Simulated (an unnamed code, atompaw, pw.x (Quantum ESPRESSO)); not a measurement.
From atom to crystal: PAW (atompaw) potential for Se (Z = 34)

Se (Z = 34), PAW, made with atompaw 4.2.0.5 (PBEsol, scalar-relativistic). Core [Ar] 3d10, reference 4s2 4p4. Waves: 4s (bound): rc 1.85 bohr; 4s channel at 0.85 Ry: rc 1.85 bohr; 4p (bound): rc 1.85 bohr; 4p channel at 1.9 Ry: rc 1.65 bohr; 4d channel at 0.05 Ry: rc 1.85 bohr. Local part: bessel scheme, radius 1.35 bohr. Core correction: smooth core density matched at 1.55 bohr. Augmentation charge: sinc compensation charge, radius 1.55 bohr; PAW radius 1.85 bohr; waves and projectors: custom polynom2 7 10 vanderbiltortho.

Atomic tests: cutoffs needed: 10 Ry and 15 Ry (the cutoffs (Ry, on a coarse ladder) from which the occupation-weighted sum of valence levels, in a spherical-Bessel basis at the reference potential, stays within 10 and 1 mRy of its value at 400 Ry); ghost test: no extra level below or beside the all-electron valence levels (s, p, d, f tested) (spherical-Bessel basis up to 400 Ry, 20 bohr box); lowest eigenvalue of the overlap operator: 0.08 (s channel).

Crystal test: bcc Se in pw.x 7.5, no spin, 14³ k-points, Fermi–Dirac smearing 0.01 Ry, cutoffs 40/400 Ry. The reference is all-electron LAPW (unnamed code) with the same functional, mesh and smearing; V0 and B0 come from Birch–Murnaghan fits to the pressures at five volumes. Errors are pseudo minus all-electron; Δ is the rms difference of the E(V) curves that follow from these fits, minima aligned, over ±6 % about the mean V0. Mesh and smearing are coarse, so the numbers serve the comparison and aren't converged zero-temperature values; the lattice is a test structure that the element need not adopt.

All-electron: a0 = 3.382 Å (V0 = 19.34 Å³/atom), B0 = 85.6 GPa.

How far does the potential miss the all-electron equation of state?

mean pressure error (GPa): -0.10; a0 (Å): 3.381; a0 error (%): -0.04; B0 error (%): +0.4; Δ (meV/atom): 0.4.

```tsv
V (Å³/atom)	P all-electron (GPa)	P pseudo (GPa)
18.133	6.38	6.27
18.610	3.60	3.49
19.087	1.16	1.06
19.564	-0.96	-1.06
20.041	-2.81	-2.91
```

At the middle volume, how do free energy and pressure move when the wave cutoff is lowered (ecutrho held at 400 Ry)?

```tsv
cutoff (Ry)	shift of F (meV/atom)	shift of P (GPa)
18	+3.1	-0.12
24	+0.5	-0.00
32	+0.1	-0.00
```

The run at the middle volume (104 k-points, 10 iterations) took about 7.6 s on one core of a shared host (Intel(R) Xeon(R) 6975P-C, 192 threads, 378 GiB, load 39).
